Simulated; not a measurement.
Born–Oppenheimer molecular dynamics of a 26-atom Ge$_{3}$Te$_{3}$As$_{8}$Se$_{12}$ cell at 27.62 Å³/atom, computed with an electronic-structure code: Langevin thermostat at 1900 K, 50 steps of 3.0 fs, friction 0.03 1/fs. The run is short and the cell small, so it isn't an equilibrium average.

```yaml
crystal:
  lattice:
    - [8.671616, -0.0366, 0.111598]
    - [-0.0366, 8.855455, 0.056677]
    - [0.111598, 0.056677, 9.352977]
  atoms:
    - { symbol: As, position: [0.778702803, 0.4969626273, 0.0156269894] }
    - { symbol: As, position: [0.266436751, 0.1504515713, 0.4202586578] }
    - { symbol: As, position: [0.3267190742, 0.2616309402, 0.8814752292] }
    - { symbol: As, position: [0.709463745, 0.9482198936, 0.2841947377] }
    - { symbol: As, position: [0.5834839134, 0.3485486811, 0.3251395045] }
    - { symbol: As, position: [0.3581526896, 0.8836359616, 0.465079712] }
    - { symbol: As, position: [0.0569542935, 0.9870013106, 0.0809020109] }
    - { symbol: As, position: [0.8840449749, 0.649982712, 0.7424475692] }
    - { symbol: Se, position: [0.5806967689, 0.5513939123, 0.1735024816] }
    - { symbol: Se, position: [0.653878208, 0.8543221773, 0.8778753904] }
    - { symbol: Se, position: [0.4002715874, 0.6045117207, 0.5122703726] }
    - { symbol: Se, position: [0.7567342014, 0.1857892126, 0.0445204] }
    - { symbol: Se, position: [0.088205905, 0.7579180333, 0.560058824] }
    - { symbol: Se, position: [0.4854480038, 0.4735955575, 0.8891708854] }
    - { symbol: Se, position: [0.8001305307, 0.4002577997, 0.5297122489] }
    - { symbol: Se, position: [0.6413978132, 0.0765585528, 0.5358694043] }
    - { symbol: Se, position: [0.0634837064, 0.3520545831, 0.9176462231] }
    - { symbol: Se, position: [0.2061455564, 0.9936226271, 0.8076884649] }
    - { symbol: Se, position: [0.0026129649, 0.7273350879, 0.1792511772] }
    - { symbol: Se, position: [0.975824964, 0.0950573268, 0.7219429804] }
    - { symbol: Ge, position: [0.3896842733, 0.7293992443, 0.9624507189] }
    - { symbol: Ge, position: [0.7648985965, 0.7729745827, 0.4722970842] }
    - { symbol: Ge, position: [0.0294234074, 0.5291849204, 0.4283274026] }
    - { symbol: Te, position: [0.9454605586, 0.1347022082, 0.3520192856] }
    - { symbol: Te, position: [0.2428879539, 0.4787581821, 0.2409249248] }
    - { symbol: Te, position: [0.4294319436, 0.0690955261, 0.1759022807] }
  symmetry: { detect: false }
basis:
  ecutwfc: 420
kpoints:
  mp_grid: { grid: [1, 1, 1], shift: [0.25, 0.25, 0.25] }
hamiltonian:
  xc: pbe
  dispersion: d3bj
scf:
  occupations: { method: fermi_dirac, width: 0.1637 }
  lower_state_search: "off"
  convergence: { dr2_threshold: 1.0e-06 }
output:
  forces: true
  stress: true
md:
  timestep: 3.0
  n_steps: 50
  ensemble: nvt_langevin
  friction: 0.03
  temperature: 1900.0
  initial_velocities: maxwell_boltzmann
  seed: 26383
```

```bash
dft run input.yaml --threads 2 --pin off --max-ram 5120MiB --backend cpu --events-out ev --progress --plain --runs-dir out
```

All numbers below come from an electronic-structure code, DFT PBE+D3(BJ), scalar-relativistic, plane waves, PAW.

4 frames, positions in Å (not wrapped into the cell) and forces in eV/Å:

```xyz
26
Lattice="8.672 -0.037 0.112 -0.037 8.855 0.057 0.112 0.057 9.353" Properties=species:S:1:pos:R:3:forces:R:3 pbc="T T T" time_fs=0.0 temperature_K=1827 free_energy_over_first_frame_eV=0.000
As    6.736    4.373    0.261    1.200   -1.050   -1.190
As    2.352    1.346    3.969   -0.570    0.140   -0.630
As    2.922    2.355    8.296   -0.670   -0.450    0.700
As    6.149    8.387    2.791   -0.470    1.060   -0.540
As    5.083    3.084    3.126   -0.100   -1.340    1.250
As    3.125    7.838    4.440    0.940   -0.150    0.280
As    0.467    8.743    0.819   -0.130   -0.040    0.570
As    7.725    5.766    7.080   -1.160    0.110    0.000
Se    5.035    4.871    1.719   -0.420    2.170    0.820
Se    5.737    7.591    8.332   -0.420   -0.520    0.220
Se    3.506    5.368    4.870    0.750   -0.140   -0.240
Se    6.560    1.620    0.511    0.020    0.590   -0.220
Se    0.800    6.740    5.291   -0.710    0.440    0.540
Se    4.292    4.227    8.397    0.580    0.500   -1.220
Se    6.983    3.545    5.066    0.100    0.810    0.510
Se    5.619    0.685    5.088   -0.360   -1.260   -0.400
Se    0.640    3.167    8.610    1.020   -0.190    0.020
Se    1.841    8.837    7.634   -0.310   -0.720   -0.390
Se    0.016    6.451    1.718   -0.230    0.290   -0.630
Se    8.539    0.847    6.867    0.240    0.060   -0.120
Ge    3.460    6.499    9.087    0.680    0.700   -0.350
Ge    6.657    6.844    4.547    0.060   -1.070    1.740
Ge    0.284    4.709    4.039   -0.450    0.270    0.050
Te    8.233    1.178    3.406    1.380   -0.300   -0.430
Te    2.116    4.244    2.308   -0.120   -0.500   -0.300
Te    3.741    0.606    1.697   -0.850    0.580   -0.040
26
Lattice="8.672 -0.037 0.112 -0.037 8.855 0.057 0.112 0.057 9.353" Properties=species:S:1:pos:R:3:forces:R:3 pbc="T T T" time_fs=51.0 temperature_K=2355 free_energy_over_first_frame_eV=-0.434
As    6.981    4.293    0.388    0.370   -0.520   -0.250
As    2.178    1.591    4.089   -0.720   -0.070    0.050
As    2.896    2.344    8.033   -0.300    1.170    0.300
As    5.896    8.424    2.492   -0.040    0.230   -0.120
As    5.117    3.151    3.373   -0.460   -0.200    0.300
As    3.307    8.229    4.427   -0.050    0.250   -0.070
As    0.375    8.567    0.816   -0.200    0.600    0.590
As    7.569    5.583    7.348   -0.840    0.090    0.500
Se    4.987    4.831    1.706   -0.250    1.310    0.130
Se    5.976    7.473    8.365   -0.440   -0.160   -0.040
Se    3.253    5.298    4.800    0.640   -0.690   -0.270
Se    6.543    1.876    0.685    0.110    0.210   -0.370
Se    0.708    6.615    5.427   -0.020    1.570    0.870
Se    4.208    4.284    8.556   -0.220    0.140   -0.500
Se    7.088    3.866    5.227   -1.170   -0.190    0.380
Se    5.409    0.618    4.831   -0.070   -0.890    0.120
Se    0.676    3.478    8.593    1.080   -0.400   -0.120
Se    1.975    8.710    7.598    2.110   -1.380    0.180
Se   -0.055    6.536    1.871   -0.210   -0.310   -0.350
Se    8.874    0.768    6.942   -2.070    1.190   -1.090
Ge    3.370    6.984    8.959    1.130   -0.740    0.340
Ge    6.825    6.902    4.366    0.070   -0.050    0.550
Ge    0.393    4.708    4.236    0.610   -1.030   -0.340
Te    8.205    1.165    3.270    1.510   -0.380   -0.140
Te    2.005    4.202    2.311    0.210   -0.100   -0.550
Te    3.806    0.764    1.458   -0.790    0.370   -0.090
26
Lattice="8.672 -0.037 0.112 -0.037 8.855 0.057 0.112 0.057 9.353" Properties=species:S:1:pos:R:3:forces:R:3 pbc="T T T" time_fs=99.0 temperature_K=1910 free_energy_over_first_frame_eV=0.344
As    7.133    4.149    0.427    0.300    4.970   -0.060
As    2.118    1.390    4.036   -0.840    1.800    0.290
As    3.166    2.129    8.142   -0.140    0.110    0.360
As    5.787    8.266    2.303    0.040    0.150    0.380
As    4.995    3.138    3.846   -0.840    0.820    0.080
As    3.362    8.382    4.371   -1.590   -2.790   -0.270
As    0.503    8.834    0.975    0.180   -0.380   -0.630
As    7.299    5.321    7.462   -0.250    1.360    1.020
Se    4.805    4.906    1.763    0.030    0.110    0.150
Se    6.017    7.502    8.032   -0.320   -0.290    0.020
Se    3.479    5.356    4.847    0.460   -0.940   -0.240
Se    6.956    2.129    0.837   -1.770   -4.760   -0.140
Se    0.898    6.659    5.848   -0.500   -0.350   -0.520
Se    4.170    4.339    8.793    0.180    0.380   -0.570
Se    7.002    4.063    5.490   -1.670   -1.330   -0.590
Se    5.344    0.499    4.711    2.020    0.960    0.370
Se    0.783    3.217    8.584    1.550   -0.820   -0.210
Se    2.058    8.629    7.740   -0.520    0.530   -1.030
Se   -0.177    6.692    1.918    0.340   -0.360   -0.580
Se    8.779    0.849    7.095   -0.260    0.560   -0.300
Ge    3.560    7.079    8.819    1.730   -1.110    0.650
Ge    7.227    6.747    4.301    0.180    0.610    0.280
Ge    0.418    4.652    4.261    1.710    0.150    0.100
Te    8.189    1.082    3.073    0.800    0.270    1.990
Te    2.049    4.089    2.084   -0.340    0.190   -0.280
Te    3.603    0.777    1.337   -0.480    0.160   -0.280
26
Lattice="8.672 -0.037 0.112 -0.037 8.855 0.057 0.112 0.057 9.353" Properties=species:S:1:pos:R:3:forces:R:3 pbc="T T T" time_fs=150.0 temperature_K=2265 free_energy_over_first_frame_eV=-2.040
As    7.335    4.435    0.379    0.060   -0.890    2.360
As    2.103    1.396    4.076   -0.270    0.720    0.510
As    3.358    2.037    8.200    0.820   -0.170   -0.730
As    5.764    8.452    2.194   -0.080    0.040   -0.450
As    4.679    3.346    4.190    0.670   -0.040   -0.530
As    3.290    8.199    4.321   -0.370   -0.180    0.020
As    0.777    8.902    0.998   -0.780    0.630   -1.000
As    7.343    5.544    7.703   -1.060    0.910   -2.340
Se    4.972    4.809    1.941   -0.320   -0.070   -0.280
Se    5.960    7.652    7.715   -0.410   -0.660    0.710
Se    3.925    5.438    4.861   -0.580    0.030    0.550
Se    7.016    1.950    0.792   -0.520    0.010   -0.550
Se    0.701    6.703    5.999    0.120    0.030   -0.290
Se    4.408    4.448    8.696    0.320    0.250    0.000
Se    6.889    3.662    5.336    0.170    0.060    0.280
Se    5.557    0.351    4.442   -0.960   -0.060    0.270
Se    1.116    2.653    8.538   -0.480    1.520    0.520
Se    1.887    8.797    7.609    0.280   -1.140   -0.430
Se   -0.065    6.832    1.636    0.690   -1.480   -0.880
Se    8.864    1.348    6.633    0.110    0.020   -0.500
Ge    3.521    6.844    8.817    1.130   -0.010   -0.270
Ge    7.636    6.936    3.981   -0.320    0.070    1.140
Ge    0.758    4.572    4.515    0.570   -0.480    0.230
Te    8.158    0.960    3.221    1.250    0.540    1.020
Te    2.134    4.192    2.013   -0.500    0.070   -0.290
Te    3.422    0.763    1.230    0.460    0.280    0.920
```

Over the second half the temperature averages 2214 K and the pressure (kinetic part included, positive in compression) 1.3 GPa. Mean square displacements at the end: As 0.45 Å², Ge 0.54 Å², Se 0.26 Å², Te 0.22 Å² (from the start of this run, the atoms' common shift taken off).

One k point is coarse for so small a cell, so forces and above all the pressure are rough.

The run took 5.1 min on 2 threads of Intel(R) Xeon(R) 6975P-C (Granite Rapids), with other jobs on the host, peak memory 1.4 GiB.